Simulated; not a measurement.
BeCd3Te4: from a guess to a relaxed structure

The calculation used DFT PBE, scalar-relativistic, plane waves, PAW. Cutoff 420 eV, Gaussian smearing, Γ-centred meshes. Cell and atoms relax first on a coarse mesh, the cell is then made exact in the group found at 0.06 to 0.08 Å, and last on a converged mesh; the steps can't lower the symmetry of their start. No spin polarisation.

This trial cell of BeCd3Te4 was written down by chemical analogy (P-4m2, No. 115). Its size is a guess.

```
Be Cd Te
1.0
     4.34500    0.00000    0.00000
     0.00000    4.34500    0.00000
     0.00000    0.00000   12.29000
Be Cd Te
1 3 4
Direct
  0.00000 0.00000 0.00000
  0.50000 0.50000 0.25000
  0.50000 0.50000 0.75000
  0.00000 0.00000 0.50000
  0.00000 0.50000 0.11000
  0.50000 0.00000 0.89000
  0.50000 0.00000 0.37000
  0.00000 0.50000 0.63000
```

The zero of energy is the elements' standard structures at the same level; no fitted shifts are applied.

Q: Describe the relaxed structure.

A: The symmetry stays P-4m2 (No. 115). The volume per atom grows by 12.0 %, from 29.0 to 32.5 Å³. The shortest distance stays 2.56 Å (Be–Te). Conventional cell: a = 4.465 Å, c = 13.038 Å. Be is surrounded by 4 Te at 2.56 Å; Cd on a site of symmetry 2mm has 4 Te at 2.84–2.85 Å; around Cd on a site of symmetry -4m2 lie 4 Te at 2.84 Å; Te on its first site is surrounded by 2 Be at 2.56 Å and 2 Cd at 2.85 Å; Te on its second site is surrounded by 4 Cd at 2.84 Å.

```cif
data_structure
_symmetry_space_group_name_H-M 'P 1'
_symmetry_Int_Tables_number 1
_cell_length_a 4.4648
_cell_length_b 4.4648
_cell_length_c 13.0379
_cell_angle_alpha 90.000
_cell_angle_beta 90.000
_cell_angle_gamma 90.000
_cell_volume 259.90
loop_
_atom_site_label
_atom_site_type_symbol
_atom_site_fract_x
_atom_site_fract_y
_atom_site_fract_z
_atom_site_occupancy
Be1 Be 0.00000 0.00000 0.00000 1
Cd1 Cd 0.50000 0.50000 0.23184 1
Cd2 Cd 0.50000 0.50000 0.76816 1
Cd3 Cd 0.00000 0.00000 0.50000 1
Te1 Te 0.00000 0.50000 0.09623 1
Te2 Te 0.50000 0.00000 0.90377 1
Te3 Te 0.50000 0.00000 0.36589 1
Te4 Te 0.00000 0.50000 0.63411 1
```

Q: How does it come out in energy, and is it a metal?

A: The energy over the elements is −0.386 eV/atom and the gap on the 6×6×2 mesh of the 8-atom cell is 0.94 eV.

The last run used Gaussian smearing of 0.02 eV. These runs have no spin–orbit coupling, which can matter for Te. Kohn–Sham gaps at this level usually fall short of measured ones. The missing spin–orbit coupling can work the other way here. The reference form of Te is held partly by dispersion forces, which this level lacks. A structure relaxed within its symmetry needn't be a true minimum. Another cell of the same search, in Pmn2_1, lies 33 meV/atom lower, so this cell isn't the stable form at this level.

Timing: 3 of the runs behind this (PBE cell relaxation; inputs of 8 to 16 atoms) needed 79 s to 2.8 min of wall time each, on 1 to 4 threads of Intel Xeon Platinum 8259CL (Skylake/Cascade Lake). Launch command of the longest: `dft run input.yaml --threads 1 --pin off --max-ram 2560MiB --backend cpu --events-out ev --progress --plain --runs-dir out`. The hosts were shared, so the times are rough. The program was a development build.
